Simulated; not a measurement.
# H started in the widest void in rocksalt SrO, 65 atoms, charge 0

All numbers come from an electronic-structure code (PAW, plane waves, no spin–orbit coupling) at the single k point (¼, ¼, ¼) without its symmetry partners. The atoms were relaxed with PBEsol in a fixed cell; other functionals are single points on those atoms unless said otherwise. The valence top and gap of the host come from its small cell on a dense mesh, with the band extrema sought between the mesh points, lined up by the mean potential, PBEsol gap 3.20 eV, HSE06 gap 4.79 eV.

Relaxed structure:

```
CELL_PARAMETERS angstrom
10.24549 0.00000 0.00000
0.00000 10.24549 0.00000
0.00000 0.00000 10.24549
ATOMIC_POSITIONS crystal
O 0.25020 0.99950 0.99980
O 0.25004 0.99972 0.50042
O 0.24997 0.49999 0.00010
O 0.24622 0.50381 0.50405
O 0.75013 0.99989 0.00019
O 0.75045 0.99949 0.50027
O 0.75040 0.49986 0.99980
O 0.75016 0.50000 0.50034
O 0.99989 0.24982 0.99983
O 0.00005 0.24963 0.50049
O 0.00015 0.74986 0.00030
O 0.99964 0.75023 0.50040
O 0.50022 0.24967 0.00024
O 0.50399 0.24580 0.50409
O 0.50019 0.75015 0.99995
O 0.50032 0.74988 0.50041
O 0.99984 0.99938 0.25029
O 0.00016 0.99972 0.75037
O 0.00004 0.49997 0.25022
O 0.99972 0.49981 0.75076
O 0.50018 0.99960 0.25016
O 0.50010 0.99938 0.75069
O 0.50397 0.50365 0.24641
O 0.50016 0.49983 0.75035
O 0.24631 0.24596 0.24638
O 0.25021 0.24980 0.75028
O 0.25007 0.74991 0.25009
O 0.25025 0.75025 0.75060
O 0.75042 0.24988 0.25003
O 0.75057 0.24996 0.75061
O 0.75068 0.75024 0.25017
O 0.75023 0.74988 0.75033
Sr 0.00012 0.99987 0.00032
Sr 0.99997 0.99961 0.50025
Sr 0.99982 0.49993 0.00009
Sr 0.99970 0.50012 0.50030
Sr 0.50023 0.99958 0.99990
Sr 0.50034 0.99933 0.50060
Sr 0.50047 0.50011 0.99964
Sr 0.50218 0.50197 0.50244
Sr 0.25004 0.24967 0.99961
Sr 0.24829 0.24787 0.50239
Sr 0.25016 0.75018 0.99997
Sr 0.25003 0.75046 0.50053
Sr 0.75041 0.24982 0.99997
Sr 0.75072 0.24976 0.50056
Sr 0.75013 0.74985 0.00032
Sr 0.75043 0.75006 0.50030
Sr 0.25005 0.99941 0.25001
Sr 0.25003 0.99961 0.75064
Sr 0.24817 0.50194 0.24807
Sr 0.24992 0.50003 0.75096
Sr 0.75040 0.99951 0.25033
Sr 0.75031 0.99978 0.75020
Sr 0.75066 0.50009 0.25006
Sr 0.75058 0.49994 0.75060
Sr 0.99959 0.24969 0.25012
Sr 0.99989 0.24993 0.75054
Sr 0.99995 0.75020 0.25027
Sr 0.00019 0.74981 0.75022
Sr 0.50222 0.24779 0.24827
Sr 0.50038 0.24965 0.75085
Sr 0.50023 0.75051 0.25011
Sr 0.50015 0.75020 0.75054
H 0.37506 0.37496 0.37520
```

Chemical potentials μ are those of reference phases of the elements at zero temperature by the same functional (the usual solids, diamond for C, grey Sn, and the molecules H2, N2, O2, F2, Cl2, Br2 and S8).

```tsv
functional	E(defect) − E(host) − Σ nμ + q·E_VBM (eV)	monopole (eV)	alignment (eV)	formation energy at E_F = VBM (eV)	moment (μB)	wall time, shared host
PBEsol	2.29	0.00	0.00	2.29	1.0	7.6 s on NVIDIA GB300 (relaxation)
HSE06	2.73	0.00	0.00	2.73	1.0	51 s on NVIDIA GB300
```

HSE06 one-electron levels near the gap (the ten most localised at most), from the host's valence top:

```
level (eV)  spin  filling  atoms sharing it  element of the atom with most weight
     -0.28  down     1.00              13.9                                     O
     -0.28  down     1.00              16.3                                     O
     -0.28  down     1.00              20.1                                spread
     -0.27    up     1.00              24.6                                spread
     -0.27    up     1.00              24.7                                spread
     -0.24  down     1.00              24.8                                spread
     -0.17  down     1.00              12.1                                     O
     -0.17  down     1.00              12.4                                     O
      0.61    up     1.00               6.7                                     H
      3.05  down     0.00               4.2                                     H
```

All elements are taken at their own reference at once; growth conditions shift these energies, within the limits that competing phases set.

One k point and a cell of this size can leave errors of several tenths of an eV in such numbers.
